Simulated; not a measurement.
All numbers below come from DFT PBE, scalar-relativistic, plane waves, PAW. Cutoff 420 eV, Γ-centred meshes of about 0.25 Å⁻¹ or finer for metals and 0.3 Å⁻¹ for insulators (2π included), Gaussian smearing. No spin polarisation.

These are static total energies at zero pressure.

Two forms of CsCd2 were relaxed alike.

A.

Space group P4/mmm (No. 123). a = 4.318 Å, b = 4.318 Å, c = 6.923 Å, α = 90.00°, β = 90.00°, γ = 90.00°
| atom | site | symmetry | x | y | z |
| --- | --- | --- | --- | --- | --- |
| Cs | 1c | 4/mmm | 0.5000 | 0.5000 | 0.0000 |
| Cd | 2e | mmm. | 0.0000 | 0.5000 | 0.5000 |

B.

Space group I4/mmm (No. 139). a = 4.212 Å, b = 4.212 Å, c = 13.346 Å, α = 90.00°, β = 90.00°, γ = 90.00°
```
atom  site  symmetry       x       y       z
  Cs    2a     4/mmm  0.0000  0.0000  0.0000
  Cd    4e       4mm  0.0000  0.0000  0.2868
```

**Question.** Which is lower in energy, and by how much?

**Answer.** B is lower, by 41 meV/atom. A has space group P4/mmm (No. 123), 43.0 Å³/atom and no gap on its mesh; B has the MoSi2 (C11b) type, space group I4/mmm (No. 139), 39.5 Å³/atom and no gap. Counting all near atoms (those within 1.25 times the shortest distance at each site; a plus sign parts nearer from farther groups), A has Cs 12, Cd 4 and B has Cs 14, Cd 4+1. The denser one is the lower, and pressure would at first widen the difference. In A, Cs is surrounded by 8 Cd at 4.08 Å and 4 Cs at 4.32 Å; Cd is surrounded by 4 Cd at 3.05 Å and 4 Cs at 4.08 Å. In B, Cs is surrounded by 2 Cd at 3.83 Å, 8 Cd at 4.12 Å and 4 Cs at 4.21 Å; Cd has 4 Cd at 3.14 Å, 1 Cs at 3.83 Å and 4 Cs at 4.12 Å. Both come from trial cells of a structure search, whose lowest cell (AlB2 type, P6/mmm, 43.8 Å³/atom) lies 25 meV/atom below the lower of the two.

Cells relaxed within their symmetry can be saddle points. Some types were kept out of the candidates beforehand, so the set may lack a known form.

Time and hardware: 3 of the runs behind this (PBE cell relaxation; inputs of 3 atoms) took 2.4 to 4 min of wall time each, on one thread of AMD EPYC (Zen 3). Launch command: `dft run input.yaml --threads 1 --pin off --max-ram 2560MiB --backend cpu --events-out ev --progress --plain --runs-dir out`. The hosts were shared, and the program was a development build.
